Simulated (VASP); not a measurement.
# Mo (P4/mmm) in VASP: single point with PBE

Aim: the single point of Mo with PBE.

All numbers are computed with VASP 6.6.1; they aren't measurements. Logs are shortened: lines on timing, memory, paths and dates and some standing lists are left out, and cuts for length are marked.

## (1) The cell of the first run

It takes space group P4/mmm (No. 123, tetragonal). Conventional cell: a = 2.631 Å, b = 2.631 Å, c = 2.605 Å, α = 90.00°, β = 90.00°, γ = 90.00°. Mo (site symmetry 4/mmm) is surrounded by 6 Mo at 2.60 to 2.63 Å.

This isn't the form of Mo at room conditions, which is bcc.

## (2) Single point, PBE (x and y stretched by +1 %, z held)

File INCAR:

```
PREC = Accurate
ENCUT = 520
EDIFF = 1E-7
ISMEAR = -1
SIGMA = 0.03
LREAL = False
LASPH = True
NELM = 100
ALGO = Normal
ISIF = 2
LWAVE = False
LCHARG = False
GGA = PE
NBANDS = 13
```

File KPOINTS:

```
Automatic mesh
0
Gamma
  12 12 12
```

File POSCAR:

```
Mo
1.0
    2.6309270307      0.0000000000      0.0000000000
    0.0000000000      2.6309270307      0.0000000000
    0.0000000000      0.0000000000      2.6048782482
Mo
1
Direct
    0.0000000000      0.0000000000      0.0000000000
```

Potentials or basis: VASP PAW PBE potentials, release 64 (Mo_sv).

The run is started by

```sh
cat potpaw_PBE.64/Mo_sv/POTCAR > POTCAR
mpirun -np 1 vasp_std > vasp.out
```

OUTCAR:

```text
PREC = Accurate
   ENCUT = 520
   EDIFF = 1E-7
   ISMEAR = -1
   LREAL = False
   LASPH = True
   NELM = 100
   ISIF = 2
   GGA = PE

 ion  position               nearest neighbor table
   1  0.000  0.000  0.000-

  LATTYP: Found a simple tetragonal cell.
 ALAT       =     2.6309270307
 C/A-ratio  =     0.9900990099

  Lattice vectors:

 A1 = (   2.6309270307,   0.0000000000,   0.0000000000)
 A2 = (   0.0000000000,   2.6309270307,   0.0000000000)
 A3 = (   0.0000000000,   0.0000000000,   2.6048782482)

Analysis of symmetry for initial positions (statically):
=====================================================================
 Subroutine PRICEL returns:
 Original cell was already a primitive cell.

 Routine SETGRP: Setting up the symmetry group for a
 simple tetragonal supercell.

 Subroutine GETGRP returns: Found 16 space group operations
 (whereof 16 operations were pure point group operations)
 out of a pool of 16 trial point group operations.

The static configuration has the point symmetry D_4h.

Analysis of symmetry for dynamics (positions and initial velocities):
=====================================================================
 Subroutine PRICEL returns:
 Original cell was already a primitive cell.

 Routine SETGRP: Setting up the symmetry group for a
 simple tetragonal supercell.

 Subroutine GETGRP returns: Found 16 space group operations
 (whereof 16 operations were pure point group operations)
 out of a pool of 16 trial point group operations.

The dynamic configuration has the point symmetry D_4h.

 Subroutine INISYM returns: Found 16 space group operations
 (whereof 16 operations are pure point group operations),
 and found     1 'primitive' translations

----------------------------------------------------------------------------------------

                                     Primitive cell

  volume of cell :      18.0304

  direct lattice vectors                    reciprocal lattice vectors
     2.630927031  0.000000000  0.000000000     0.380094160  0.000000000  0.000000000
     0.000000000  2.630927031  0.000000000     0.000000000  0.380094160  0.000000000
     0.000000000  0.000000000  2.604878248     0.000000000  0.000000000  0.383895102

  length of vectors
     2.630927031  2.630927031  2.604878248     0.380094160  0.380094160  0.383895102

  position of ions in fractional coordinates (direct lattice)
     0.000000000  0.000000000  0.000000000

  ion indices of the primitive-cell ions
   primitive index   ion index
                 1           1

----------------------------------------------------------------------------------------

 KPOINTS: Automatic mesh

Automatic generation of k-mesh.
 Grid dimensions read from file:
 generate k-points for:   12   12   12

 Generating k-lattice:

  Cartesian coordinates                     Fractional coordinates (reciprocal lattice)
     0.031674513  0.000000000  0.000000000     0.083333333  0.000000000  0.000000000
     0.000000000  0.031674513  0.000000000     0.000000000  0.083333333  0.000000000
     0.000000000  0.000000000  0.031991258     0.000000000  0.000000000  0.083333333

  Length of vectors
     0.031674513  0.031674513  0.031991258

  Shift w.r.t. Gamma in fractional coordinates (k-lattice)
     0.000000000  0.000000000  0.000000000

 Subroutine IBZKPT returns following result:
 ===========================================

 Found    196 irreducible k-points:

 Following reciprocal coordinates:
            Coordinates               Weight
  0.000000  0.000000  0.000000      1.000000
  0.083333  0.000000  0.000000      4.000000
  0.166667  0.000000  0.000000      4.000000
  0.250000  0.000000  0.000000      4.000000
  0.333333  0.000000  0.000000      4.000000
  0.416667  0.000000  0.000000      4.000000
[... 16 lines left out ...]
  0.333333  0.333333  0.000000      4.000000
  0.416667  0.333333  0.000000      8.000000
 [... further k-points ...]
   k-points           NKPTS =    196   k-points in BZ     NKDIM =    196   number of bands    NBANDS=     13
   number of dos      NEDOS =    301   number of ions     NIONS =      1
   total plane-waves  NPLWV =   8000
   dimension x,y,z NGX =    20 NGY =   20 NGZ =   20
   dimension x,y,z NGXF=    40 NGYF=   40 NGZF=   40
   ions per type =               1
   NGX,Y,Z   is equivalent  to a cutoff of  12.64, 12.64, 12.76 a.u.
   NGXF,Y,Z  is equivalent  to a cutoff of  25.28, 25.28, 25.53 a.u.
 SYSTEM =  unknown system
   PREC   = accura    normal or accurate (medium, high low for compatibility)
   ISTART =      0    job   : 0-new  1-cont  2-samecut
   ICHARG =      2    charge: 1-file 2-atom 10-const
   ISPIN  =      1    spin polarized calculation?
   LNONCOLLINEAR =      F non collinear calculations
   LSORBIT =      F    spin-orbit coupling
   LASPH  =      T    aspherical Exc in radial PAW
   ENCUT  =  520.0 eV  38.22 Ry    6.18 a.u.   4.89  4.89  4.84*2*pi/ulx,y,z
   NELM   =    100;   NELMIN=  2; NELMDL= -5     # of ELM steps
   EDIFF  = 0.1E-06   stopping-criterion for ELM
   LREAL  =      F    real-space projection
   EDIFFG = 0.1E-05   stopping-criterion for IOM
   NSW    =      0    number of steps for IOM
   IBRION =     -1    ionic relax: 0-MD 1-quasi-New 2-CG
   NFREE  =      0    steps in history (QN), initial steepest desc. (CG)
   ISIF   =      2    stress and relaxation
   ISYM   =      2    0-nonsym 1-usesym 2-fastsym
   POTIM  = 0.5000    time-step for ionic-motion
   TEBEG  =    0.0;   TEEND  =   0.0 temperature during run
   PSTRESS=    0.0 pullay stress
   NELECT =      14.0000    total number of electrons
   NUPDOWN=      -1.0000    fix difference up-down
   EMIN   =  10.00;   EMAX   =-10.00  energy-range for DOS
   EFERMI =   0.00;   METHOD = LEGACY
   ISMEAR =    -1;   SIGMA  =   0.03  broadening in eV -4-tet -1-fermi 0-gaus
   EFERMI_NEDOS =   21; number of points for ismear=-14 and -15
   IALGO  =     38    algorithm
   IMIX   =      4    mixing-type and parameters
     AMIX     =   0.40;   BMIX     =  1.00
     AMIX_MAG =   1.60;   BMIX_MAG =  1.00
  volume/ion in A,a.u.               =      18.03       121.68
  Fermi-wavevector in a.u.,A,eV,Ry     =   1.504697  2.843466 30.805144  2.264114
  Thomas-Fermi vector in A             =   2.615643
   LORBIT       =      0    0 simple, 1 ext, 2 COOP (PROOUT), +10 PAW based schemes
   GGA     = PE    functional components
   LHFCALC =     F    Hartree Fock is set to
   AEXX    =    0.0000 exact exchange contribution
   IVDW    =     0    specifies the selected vdW correction
   LEPSILON=     F    determine dielectric tensor
   LRPA    =     F    only Hartree local field effects (RPA)
 non-spin polarized calculation
  energy-cutoff  :      520.00
  volume of cell :       18.03
 maximum number of plane-waves:       500
 NGX is ok and might be reduce to    20
   NGX =  9   NGY =  9   NGZ =  9

 number of electron      14.0000001 magnetization

 Free energy of the ion-electron system (eV)
  ---------------------------------------------------
  ext. energy  EPLUGINS =         0.00000000
  ---------------------------------------------------
  free energy    TOTEN  =        -9.78538546 eV

  energy without entropy =       -9.78209538  energy(sigma->0) =       -9.78374042

 E-fermi :  10.2610     XC(G=0): -12.4600

 val. band max:       10.2501514150   @ k =   0.3333   0.1667   0.3333
 cond. band min:      10.2708307658   @ k =   0.0000   0.0000   0.4167
 fundamental gap:      0.0206793509
 Fermi energy:        10.2609600499

 k-point     1 :       0.0000    0.0000    0.0000
  band No.  band energies     occupation
      1     -50.7878      2.00000
      2     -24.1331      2.00000
      3     -24.1331      2.00000
      4     -24.0787      2.00000
      5       3.9362      2.00000
      6       6.2702      2.00000
      7       6.3111      2.00000
      8      13.9456      0.00000
      9      14.0412      0.00000
     10      14.0412      0.00000
     11      25.4703      0.00000
     12      25.4703      0.00000
     13      25.8436      0.00000

 k-point     2 :       0.0833    0.0000    0.0000
  band No.  band energies     occupation
      1     -50.7765      2.00000
      2     -24.2285      2.00000
      3     -24.1250      2.00000
      4     -24.0707      2.00000
      5       4.1395      2.00000
      6       6.3292      2.00000
      7       6.5262      2.00000
      8      13.6726      0.00000
      9      13.7752      0.00000
     10      14.0607      0.00000
     11      24.4562      0.00000
     12      25.8808      0.00000
     13      26.2477      0.00000

 k-point     3 :       0.1667    0.0000    0.0000
  band No.  band energies     occupation
      1     -50.7452      2.00000
      2     -24.4840      2.00000
      3     -24.1029      2.00000
      4     -24.0489      2.00000
      5       4.6664      2.00000
      6       6.4718      2.00000
      7       7.2014      2.00000
      8      13.0018      0.00000
      9      13.1190      0.00000
     10      14.1145      0.00000
     11      22.5277      0.00000
     12      26.9392      0.00000
     13      27.2932      0.00000
[... 305 lines left out ...]
 k-point    23 :       0.3333    0.3333    0.0000
  band No.  band energies     occupation
      1     -50.5325      2.00000
      2     -25.0310      2.00000
      3     -25.0057      2.00000
      4     -23.9020      2.00000
      5       6.4859      2.00000
      6       7.4832      2.00000
      7      11.3521      0.00000
      8      11.9832      0.00000
      9      12.1826      0.00000
     10      12.5113      0.00000
     11      20.0606      0.00000
     12      23.9316      0.00000
     13      27.3527      0.00000

 k-point    24 :       0.4167    0.3333    0.0000
  band No.  band energies     occupation
      1     -50.5012      2.00000
      2     -25.2427      2.00000
      3     -24.9859      2.00000
      4     -23.8806      2.00000
      5       6.1270      2.00000
      6       7.6502      2.00000
      7      11.6490      0.00000
      8      11.9311      0.00000
      9      12.1954      0.00000
     10      14.0094      0.00000
     11      18.9362      0.00000
     12      24.5789      0.00000
     13      26.7539      0.00000

 [... further k-points ...]

------------------------ aborting loop because EDIFF is reached ----------------------------------------

  FORCE on cell =-STRESS in cart. coord.  units (eV):
  Direction    XX          YY          ZZ          XY          YZ          ZX
  --------------------------------------------------------------------------------------
  -------------------------------------------------------------------------------------
  Total       -0.5311470     -0.5311470     -0.0428281      0.0000000      0.0000000      0.0000000
  in kB      -47.1976436    -47.1976436     -3.8057018      0.0000000      0.0000000      0.0000000
  external PRESSURE =     -32.7336630 kB  Pullay stress =       0.0000000 kB

 VOLUME and BASIS-vectors are now :
 -----------------------------------------------------------------------------
  energy-cutoff  :      520.00
  volume of cell :       18.03
      direct lattice vectors                 reciprocal lattice vectors
     2.630927031  0.000000000  0.000000000     0.380094160  0.000000000  0.000000000
     0.000000000  2.630927031  0.000000000     0.000000000  0.380094160  0.000000000
     0.000000000  0.000000000  2.604878248     0.000000000  0.000000000  0.383895102

 POSITION                                       TOTAL-FORCE (eV/Angst)
 -----------------------------------------------------------------------------------
      0.00000      0.00000      0.00000         0.000000      0.000000      0.000000
 -----------------------------------------------------------------------------------
    total drift:                               -0.000000      0.000000      0.000000

  FREE ENERGIE OF THE ION-ELECTRON SYSTEM (eV)
  ---------------------------------------------------
  free  energy   TOTEN  =        -9.7853854574 eV

  energy  without entropy=       -9.7820953804  energy(sigma->0) =       -9.78374042
```

Run time: 25 s. Hardware: 1 thread of Intel Xeon Platinum 8259CL at 2.50GHz (Skylake/Cascade Lake), shared host; peak memory 0.15 GiB.

What came out:

```
Free energy            : -9.7854 eV
Pressure               : -3.3 GPa
Band gap on the k mesh : none (metal or under the smearing width)
```
